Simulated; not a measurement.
# Bi started on a Si site next to a Si vacancy in β-Si3N4, 41 atoms, charge 0 (first site at 0.232, 0.406, 0.417 in fractions of the cell)

All numbers come from an electronic-structure code (PAW, plane waves, no spin–orbit coupling) at the single k point (¼, ¼, ¼) without its symmetry partners. The atoms were relaxed with PBEsol in a fixed cell; other functionals are single points on those atoms unless said otherwise. The valence top and gap of the host come from its small cell on a dense mesh, with the band extrema sought between the mesh points, lined up by the mean potential, PBEsol gap 4.19 eV, HSE06 gap 5.76 eV.

Cell: a = 7.625 Å, b = 7.625 Å, c = 8.731 Å, α = 90.00°, β = 90.00°, γ = 120.00°.

Nearest atoms after relaxation, from the placed atom (for vacancies from the middle of the vacant sites): N at 2.07 Å, N at 2.08 Å, N at 2.10 Å, N at 2.15 Å, N at 2.85 Å, N at 2.91 Å, Si at 2.94 Å, Si at 3.05 Å.

Chemical potentials μ are those of reference phases of the elements at zero temperature by the same functional (the usual solids, diamond for C, grey Sn, and the molecules H2, N2, O2, F2, Cl2, Br2 and S8).

| functional | E(defect) − E(host) − Σ nμ + q·E_VBM (eV) | monopole (eV) | alignment (eV) | formation energy at E_F = VBM (eV) | moment (μB) | wall time, shared host |
| --- | --- | --- | --- | --- | --- | --- |
| PBEsol | 18.00 | 0.00 | 0.00 | 18.00 | 1.0 (absolute 2.8) | 78 s on 7 threads of Neoverse-V2 (relaxation) |

Problem. Estimate the formation energy and moment that HSE06 gives on these atoms.

Solution. 19.09 eV at E_F = VBM, moment 1.0 (absolute 3.2) μB.

HSE06 one-electron levels near the gap (the ten most localised at most), from the host's valence top:

| level (eV) | spin | filling | atoms sharing it | element of the atom with most weight |
| --- | --- | --- | --- | --- |
| -0.19 | down | 1.00 | 6.5 | N |
| -0.19 | up | 1.00 | 10.1 | N |
| 1.85 | down | 0.00 | 6.4 | N |
| 2.01 | down | 0.00 | 5.8 | N |
| 2.05 | up | 0.00 | 2.4 | N |
| 3.07 | up | 0.00 | 5.6 | N |
| 3.45 | down | 0.00 | 5.9 | N |
| 5.75 | up | 0.00 | 11.2 | Bi |
| 5.80 | down | 0.00 | 11.5 | Bi |

All elements are taken at their own reference at once; growth conditions shift these energies, within the limits that competing phases set.

One k point and a cell of this size can leave errors of several tenths of an eV in such numbers.
